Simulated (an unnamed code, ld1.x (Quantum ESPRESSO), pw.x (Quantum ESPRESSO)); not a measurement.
## radium (Ra): one change to the TM potential, in the atom and in the bcc crystal

```
Element                 : Ra
Generator               : ld1.x (Quantum ESPRESSO) 7.5
Type                    : norm-conserving Troullier–Martins (Kleinman–Bylander form)
Functional              : PBE
Relativity              : scalar-relativistic
Frozen core             : [Rn]
Valence charge          : 2
Reference configuration : 6d0 7s1.5 7p0.5
Partial waves           : 7p (bound): rc 4.20 bohr; 6d (bound, empty): rc 4.20 bohr; 7s (bound): rc 3.30 bohr
Local potential         : the s channel
Core correction         : none
```

Change: all radii scaled by about 0.96 (s 3.16, p 4.02, d 4.02 bohr).

Cutoffs, loose and tight: the cutoffs (Ry, on a coarse ladder) from which the occupation-weighted sum of valence levels, in a spherical-Bessel basis at the reference potential, stays within 10 and 1 mRy of its value at 400 Ry. They do not see the model core or the augmentation charge, which bear on the density cutoff. Test errors are all-electron minus pseudo excitation energies from the reference, over the configurations 6d0 7s2 7p0; 6d0 7s1 7p0; 6d0 7s1.5 7p0; 6d0.5 7s1.5 7p0; 6d1 7s1 7p0; 6d1 7s0 7p0; 6d0 7s1 7p1; variants that change the core or the reference have their own tests.

Crystal test: bcc Ra in pw.x 7.5, no spin, 9³ k-points, Fermi–Dirac smearing 0.01 Ry, cutoffs set for each file from its atomic test. The reference is all-electron LAPW (unnamed code) with the same functional, mesh and smearing; V0 and B0 come from Birch–Murnaghan fits to the pressures at five volumes. Errors are pseudo minus all-electron; Δ is the rms difference of the E(V) curves that follow from these fits, minima aligned, over ±6 % about the mean V0. Mesh and smearing are coarse, so the numbers serve the comparison and aren't converged zero-temperature values; the lattice is a test structure that the element need not adopt.

All-electron: a0 = 5.221 Å (V0 = 71.15 Å³/atom), B0 = 7.5 GPa.

Does the change bring the crystal closer to the all-electron result?

The mean pressure error goes from -0.26 to -0.42 GPa, so the change moves the solid further from the all-electron pressures.

```tsv
quantity	base	changed
outcome (atom)	generated	generated
cutoff, loose (atom)	6 Ry	6 Ry
cutoff, tight (atom)	12 Ry	15 Ry
bound ghosts (atom)	none	none
largest test error (meV) (atom)	+218	+321
cutoffs in pw.x (Ry)	35/140	35/140
a0 (Å)	5.171	5.127
a0 error (%)	-0.96	-1.79
B0 error (%)	-15.0	-15.4
Δ (meV/atom)	3.2	5.9
mean pressure error (GPa)	-0.26	-0.42
```

Base: This is a poor potential for the solid. The logarithmic derivative shows an extra or strongly shifted pseudo pole above the reference energy (s near 1.47 Ry). Changed file: This is a poor potential for the solid. The logarithmic derivative shows an extra or strongly shifted pseudo pole above the reference energy (s near 1.26 Ry). The atomic cutoffs weigh occupied waves only.

Two of the runs behind this took 1.7 s of wall time each, on one thread of Arm Neoverse V2. The machines were shared with other jobs.
